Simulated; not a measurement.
**VClO: two electronic states of one cell**

An SCF can end in more than one state. Here VClO, a thin film with vacuum on both sides, is run from each state found earlier: which lies lowest, and what else changes?

Computed, not measured: unnamed code, DFT, PBE, with U = 6.22 eV and J = 0.94 eV on V d, plane waves, PAW.

## (1) The cell

Cell: a = 3.929 Å, b = 8.408 Å, c = 15.667 Å, α = 90.00°, β = 90.00°, γ = 93.02°. Nearest neighbours (Å) of the first eight atoms: V1: 4 O at 1.95 to 2.08, 2 Cl at 2.26 to 2.32; V2: 3 O at 1.91 to 2.10, 1 Cl at 2.38; V3: 3 O at 1.98 to 2.16, 1 Cl at 2.39; V4: 4 O at 1.94 to 2.16, 2 Cl at 2.18 to 2.44; Cl5: 1 V at 2.32; Cl6: 2 V at 2.26 to 2.38; Cl7: 2 V at 2.39 to 2.44; Cl8: 1 V at 2.18.

Its coordinates follow in the input file.

The states: A, V1 up, V2 up, V3 up, V4 up (collinear spin); B, V1 up, V2 down, V3 up, V4 down (collinear spin). Each run reads its own saved solution as saved_state.

## (2) Run from state A

The input, input.yaml:

```yaml
crystal:
  lattice:
    - [3.928898, 0.0, 0.0]
    - [-0.443566, 8.395891, 0.0]
    - [0.0, 0.0, 15.667043]
  atoms:
    - { symbol: V, position: [0.008582, 0.984136, 0.168414], spin: 2.0 }
    - { symbol: V, position: [0.974387, 0.840786, 0.353861], spin: 2.0 }
    - { symbol: V, position: [0.493141, 0.86951, 0.021625], spin: 2.0 }
    - { symbol: V, position: [0.478869, 0.719133, 0.223143], spin: 2.0 }
    - { symbol: Cl, position: [0.015506, 0.240492, 0.114015], spin: 0.0 }
    - { symbol: Cl, position: [0.006251, 0.104061, 0.297241], spin: 0.0 }
    - { symbol: Cl, position: [0.48978, 0.6071, 0.079752], spin: 0.0 }
    - { symbol: Cl, position: [0.489061, 0.470347, 0.262637], spin: 0.0 }
    - { symbol: O, position: [0.022291, 0.933693, 0.04161], spin: 0.0 }
    - { symbol: O, position: [0.015676, 0.785346, 0.234404], spin: 0.0 }
    - { symbol: O, position: [0.486666, 0.941223, 0.153672], spin: 0.0 }
    - { symbol: O, position: [0.494157, 0.798828, 0.343743], spin: 0.0 }
kpoints:
  mp_grid: { grid: [5, 2, 1], shift: [0.5, 0.5, 0.0] }
magnetization:
  spin_polarized: true
scf:
  occupations: { method: fermi_dirac }
  lower_state_search: "off"
  max_iter: 200
hamiltonian:
  pseudopotentials: { kind: paw }
  xc: pbe
  hubbard:
    projectors: all-electron-ortho-atomic
    sites: [{ species: V, l: d, u: 6.22, j: 0.94 }]
basis:
  ecutwfc: 420
  fft_grid_basis: typed
output:
  forces: true
  stress: true
  eigenvalues: true
  populations: true
  elf: true
  write_potential: true
  volumetric_format: npy
  dos:
    e_range: [-12, 8]
    de: 0.05
    projected: { site_lists: { Cl: [Cl], O: [O], V: [V] } }
    method: { smearing: { sigma: 0.1, scheme: gaussian } }
checkpoint:
  read: saved_state
```

## (4) State B: the run

The input, input.yaml:

```yaml
crystal:
  lattice:
    - [3.928898, 0.0, 0.0]
    - [-0.443566, 8.395891, 0.0]
    - [0.0, 0.0, 15.667043]
  atoms:
    - { symbol: V, position: [0.008582, 0.984136, 0.168414], spin: 2.0 }
    - { symbol: V, position: [0.974387, 0.840786, 0.353861], spin: -2.0 }
    - { symbol: V, position: [0.493141, 0.86951, 0.021625], spin: 2.0 }
    - { symbol: V, position: [0.478869, 0.719133, 0.223143], spin: -2.0 }
    - { symbol: Cl, position: [0.015506, 0.240492, 0.114015] }
    - { symbol: Cl, position: [0.006251, 0.104061, 0.297241] }
    - { symbol: Cl, position: [0.48978, 0.6071, 0.079752] }
    - { symbol: Cl, position: [0.489061, 0.470347, 0.262637] }
    - { symbol: O, position: [0.022291, 0.933693, 0.04161] }
    - { symbol: O, position: [0.015676, 0.785346, 0.234404] }
    - { symbol: O, position: [0.486666, 0.941223, 0.153672] }
    - { symbol: O, position: [0.494157, 0.798828, 0.343743] }
kpoints:
  mp_grid: { grid: [5, 2, 1], shift: [0.5, 0.5, 0.0] }
magnetization:
  spin_polarized: true
scf:
  occupations: { method: fermi_dirac }
  lower_state_search: "off"
  max_iter: 200
hamiltonian:
  pseudopotentials: { kind: paw }
  xc: pbe
  hubbard:
    projectors: all-electron-ortho-atomic
    sites: [{ species: V, l: d, u: 6.22, j: 0.94 }]
basis:
  ecutwfc: 420
  fft_grid_basis: typed
output:
  forces: true
  stress: true
  eigenvalues: true
  populations: true
  elf: true
  write_potential: true
  volumetric_format: npy
  dos:
    e_range: [-12, 8]
    de: 0.05
    projected: { site_lists: { Cl: [Cl], O: [O], V: [V] } }
    method: { smearing: { sigma: 0.1, scheme: gaussian } }
checkpoint:
  read: saved_state
```

(Steps that only read results are left out.)

What does the calculation give? Wanted: for each run, free energy; largest site moment; size of the net moment; gap; pressure; largest force.

The runs gave:

```tsv
state	free energy (meV/atom)	largest site moment (μB)	size of the net moment (μB/cell)	gap (eV)	pressure (GPa)	largest force (eV/Å)	SCF cycles
A	0.0	1.84	8.02	0.40	1.1	3.11	36
B	0.8	1.82	0.05	0.46	1.1	3.08	44
```

What this shows: States A and B are level within 1 meV per atom. The atoms are far from rest (forces to 3.1 eV/Å), so order and character hold for this geometry alone.

Limits of this run: a band edge lies within two smearing widths of the Fermi level; the exchange-correlation potential is rough where the density is thin; stress is the mean over slab and vacuum.

Cost: of two timed runs behind this (inputs of 12 atoms), the shorter took 60 s of wall time and the longer 63 s, on 2 threads (processor not recorded). The program was a development build.
